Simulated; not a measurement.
## Calculated with an electronic-structure code: ZrGa₂, settings compared

The input file (plane waves):

```yaml
crystal:
  lattice:
    - [2.092331, 3.736012, 0.031531]
    - [-2.148879, 3.768661, 0.060897]
    - [-0.024241, 0.04405, 3.597172]
  atoms:
    - { symbol: Zr, position: [0.988002, 0.96961, 0.987121] }
    - { symbol: Ga, position: [0.357988, 0.329621, 0.50993] }
    - { symbol: Ga, position: [0.632389, 0.676192, 0.488858] }
kpoints:
  mp_grid: { grid: [5, 5, 5], shift: [0.0, 0.5, 0.0] }
magnetization:
  spin_polarized: false
scf:
  occupations: { method: fermi_dirac }
hamiltonian:
  pseudopotentials: { kind: paw }
  xc: pbe
basis:
  ecutwfc: 420
output:
  forces: true
  stress: true
  eigenvalues: true
```

Run with:

```bash
dft run input.yaml --threads 1 --pin off --max-ram 2560MiB --backend cpu --events-out ev --progress --plain --runs-dir out
```

Origin of the cell: a cell with some sites substituted, so it need not be a known compound.

The smearing width isn't typed, so it takes its default of 0.1 eV.

Output of this run (shortened):

```
SCF iter   1: F=—  HF=-11751.024973 eV  Δρ=3.09e-3  dr2=5.24e-3
SCF iter   2: F=—  HF=-11751.024167 eV  Δρ=1.94e-3  dr2=2.37e-3
SCF iter   3: F=—  HF=-11751.023735 eV  Δρ=5.03e-4  dr2=1.47e-4
SCF iter   4: F=—  HF=-11751.023653 eV  Δρ=2.14e-4  dr2=3.37e-5
SCF iter   5: F=—  HF=-11751.023647 eV  Δρ=6.89e-5  dr2=2.45e-6
SCF iter   6: F=—  HF=-11751.023646 eV  Δρ=2.62e-5  dr2=3.62e-7
SCF iter   7: F=-11751.023646 eV  HF=-11751.023646 eV  Δρ=5.64e-6  dr2=2.30e-8
SCF 1 converged in 7 iterations: F = -11751.023646 eV  dr2 = 2.30e-8
SCF converged after 7 iterations
Free energy (F): -11751.023646 eV
Harris-Foulkes:  -11751.023646 eV  (|F-HF|=7.13e-9)
Internal energy: -11750.986882 eV  (E = F + TS)
E sigma→0 (E₀):  -11751.005264 eV
Entropy (-TS):   -0.036764 eV (-12.255 meV/atom)
Fermi energy:    12.508921 eV
--- Per-component energies (eV) ---
  E_band       = -131.437635
  E_kinetic    = 563.228380
  E_local      = -4277.191706  (includes V_loc(G=0)·N_el)
  E_nonlocal   = 926.703924
  E_hartree    = 1930.795641
  E_xc         = -300.340551
  E_vxc        = -307.702039  (∫ρ·V_xc dr)
  E_paw        = -6928.947203  (= ΣΔE_a)
  E_vpaw       = -898.069808  (= ΣTr[D̂ρ^β])
  E_aug_tail   = -0.000205  (compensation charges beyond the density's cutoff)
  E_ewald      = -3665.235162
  E_smearing   = -0.036764  (= −TS)
  Σ components = -11751.023646   (vs F -11751.023646, Δ=0.00e0)
--- Forces (eV/Å), atoms counted from 1 ---
  atom   1  Zr    -0.161567     0.455914     0.158631
  atom   2  Ga    -0.621625    -1.417069    -0.074496
  atom   3  Ga     0.783190     0.961161    -0.084132
  max |Σ_I F_I| component: 5.52e-6 eV/Å
--- Stress (GPa, compression-positive) ---
       -7.171048      -1.366297       0.665103
       -1.366297      -2.916915      -0.744857
        0.665103      -0.744857      -2.474537
  P = ⅓ Tr σ = -4.1875 GPa (-41.875 kbar)
```

The same input was run again with these changes:

1. `scf.algorithm` default → density_mixing
2. `scf.eigensolver.kind` default → davidson; `scf.occupations.method` fermi_dirac → methfessel_paxton; `scf.occupations.width` default → 0.3
3. `hamiltonian.xc` pbe → r2scan
4. `hamiltonian.hubbard` default → { sites: [{ species: Zr, l: d, u_eff: -5.0 }] }; `scf.max_iter` default → 50

| run | end | SCF iterations | P (GPa) | max force component (eV/Å) | moment (μB) | ΔE(σ→0) (meV/atom) |
| --- | --- | --- | --- | --- | --- | --- |
| base | converged | 7 | -4.19 | 1.417 | – | 0 |
| 1 | converged | 7 | -4.19 | 1.417 | – | 0.00 |
| 2 | converged | 7 | -4.27 | 1.411 | – | 0.02 |
| 3 | converged | 9 | -6.56 | 1.386 | – | – |
| 4 | converged | 10 | -6.54 | 1.431 | – | – |

Energies are compared only where functional, datasets, charge and starting cell are the same.

Not properties of the system: run 4 (a negative U).

Caveats of the base run: no moments, though an odd count or open d shells may carry them; the k mesh is coarse if the cell is a metal.

Run 2: wide smearing.
Run 3: the cutoff lies below the datasets' advice.

Time of the base run: 16 s on 1 thread of Arm Neoverse N1, on a shared host, peak memory 0.42 GiB, from the program's own first density.
